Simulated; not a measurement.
Single point with LDA, spin-orbit coupling. Cutoff 420 eV, PAW datasets, 5×5×5 Γ-centred k mesh, gaussian filling (width 0.0225 eV).

Computed maps in the lattice plane spanned by b (left to right, 3.90 Å, 12 points from zero) and c (bottom to top, 3.92 Å, 12 points from zero), 90° apart, at height 0.416 along a. The fields are smooth PAW ones with compensation charges, not the true ones near nuclei.

Valence density. Digits on a logarithmic scale: 0 up to 0.03 e/Å³, each further digit a factor of 1.6, 9 from 1.3 e/Å³ up:
```
113699999631
113589998531
223579997532
544467776444
876578987567
998799999789
999899999899
999899999899
997699999679
665568986556
444568986544
223589998532
```

Q: The cell is SrNbO₃. Which atoms lie within 0.2 Å of this plane, and where (fractions of b and c)?

A: Nb at (0.50, 0.38), O at (0.00, 0.39), O at (0.50, 0.90). The whole cell:
```
CELL_PARAMETERS angstrom
3.95326 0.00000 0.00000
0.00000 3.89705 0.00000
-0.00693 0.00000 3.92494
ATOMIC_POSITIONS crystal
Sr 0.90000 0.00000 0.89830
Nb 0.41600 0.50000 0.38030
O 0.37330 0.00000 0.39300
O 0.38210 0.50000 0.89600
O 0.87690 0.50000 0.39700
```

The state carries no moments; the state need not be the lowest.

Origin: a known structure type with other elements, at an estimated volume, so it need not be a known compound. Caveats: the k mesh is coarse if the cell is a metal; atoms or cell far from equilibrium.

The run behind this (5 atoms in its input) needed 2.4 min of wall time on 2 threads (processor not recorded). The program was a development build.
